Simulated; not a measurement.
Molecular dynamics on a 1×1×1 supercell (4 atoms) of InGaP2 (ordering on zincblende), relaxed with r2SCAN. Forces come from PBEsol: Langevin thermostat and barostat (NPT), 800 K, steps of 3 fs. Spin polarisation is off, nuclei are classical, and the run is far too short for thermal averages. The structure comes from a prototype and may be hypothetical.

```yaml
crystal:
  lattice:
    - [2.0074136418, 1.1589808065, 6.5849268861]
    - [-2.0074136418, 1.1589808065, 6.5849268861]
    - [0.0, -2.317961613, 6.5849268861]
  atoms:
    - { symbol: Ga, position: [0.9997784782, -0.0002215218, -0.0002215218] }
    - { symbol: In, position: [0.499419487, 0.499419487, 0.499419487] }
    - { symbol: P, position: [0.3701244854, 0.3701244854, 0.3701244854] }
    - { symbol: P, position: [0.8806775494, 0.8806775494, 0.8806775494] }
kpoints:
  mp_grid: { grid: [4, 4, 4] }
hamiltonian:
  xc: pbesol
scf:
  occupations: { method: fermi_dirac, width: 0.069 }
md:
  ensemble: npt_langevin
  temperature: 800
  timestep: 3.0
  n_steps: 30
  initial_velocities: maxwell_boltzmann
  seed: 2829
```

Command: `dft run input.yaml --threads 4 --pin off --max-ram 3686MiB --backend cpu --events-out ev --progress --plain --runs-dir out`.

Question: It ran on 4 threads of Arm Neoverse V2, on a shared host, load about 0.4 per core. About how long did it take, and what peak of host memory did it reach?

Answer: About 44 s, with a peak of 0.46 GiB.

```tsv
step	t (fs)	T (K)	free energy F from step 0 (meV/atom)	kinetic energy (meV/atom)	pressure (GPa)	volume (Å³/atom)	largest force (eV/Å)
0	0	600	0.0	77.6	-0.34	22.98	0.02
1	3	760	1.9	98.2	-0.10	22.97	0.30
2	6	796	7.8	102.9	0.12	22.95	0.58
3	9	596	16.3	77.0	0.16	22.95	0.80
4	12	359	25.3	46.4	0.12	22.97	0.97
5	15	365	35.0	47.2	0.26	22.98	1.13
6	18	303	44.7	39.1	0.35	22.98	1.25
7	21	265	54.0	34.2	0.44	22.99	1.43
8	24	233	61.9	30.1	0.46	23.02	1.60
9	27	139	66.5	18.0	0.38	23.05	1.71
10	30	146	69.1	18.8	0.32	23.08	1.76
11	33	141	68.1	18.2	0.21	23.10	1.73
12	36	217	64.5	28.0	0.17	23.12	1.63
13	39	258	62.4	33.3	0.17	23.12	1.59
14	42	314	60.9	40.6	0.19	23.12	1.59
15	45	225	59.0	29.0	0.12	23.12	1.55
16	48	246	56.1	31.8	0.16	23.10	1.52
17	51	349	53.2	45.1	0.27	23.07	1.48
18	54	360	51.3	46.6	0.33	23.05	1.45
19	57	398	49.7	51.4	0.43	23.01	1.43
20	60	405	47.6	52.3	0.56	22.97	1.49
21	63	455	43.6	58.9	0.68	22.92	1.44
22	66	479	38.1	61.9	0.68	22.90	1.26
23	69	537	32.5	69.4	0.64	22.89	1.12
24	72	579	28.1	74.8	0.61	22.89	1.01
25	75	453	26.1	58.6	0.52	22.88	0.94
26	78	368	27.3	47.6	0.49	22.88	0.96
27	81	465	30.5	60.1	0.61	22.87	1.04
28	84	481	34.7	62.2	0.68	22.86	1.16
29	87	462	39.5	59.7	0.67	22.88	1.27
30	90	289	45.6	37.3	0.58	22.89	1.41
```

The temperature starts at 600 K, is lowest at step 9 (139 K, 27 fs) and ends at 289 K. The thermostat hasn't had time to restore it. The atoms start on their lattice sites with kinetic energy alone, so much of it first passes into potential energy. The first value is 3/4 of the setting, since velocities are drawn without the motion of the centre of mass and T is counted over all atoms.

Positions (Å) and forces (eV/Å) at step 30:
```
cell (Å): 2.005 1.157 6.576; -2.005 1.157 6.576; 0.000 -2.315 6.576
Ga   2.055   1.108   6.579    -1.374   0.186  -0.231
In  -0.079  -0.056   9.874     0.455   0.693  -0.235
P   -0.147  -0.074   7.328     1.398  -0.120   0.036
P   -0.036   0.023  17.360    -0.479  -0.760   0.430
```
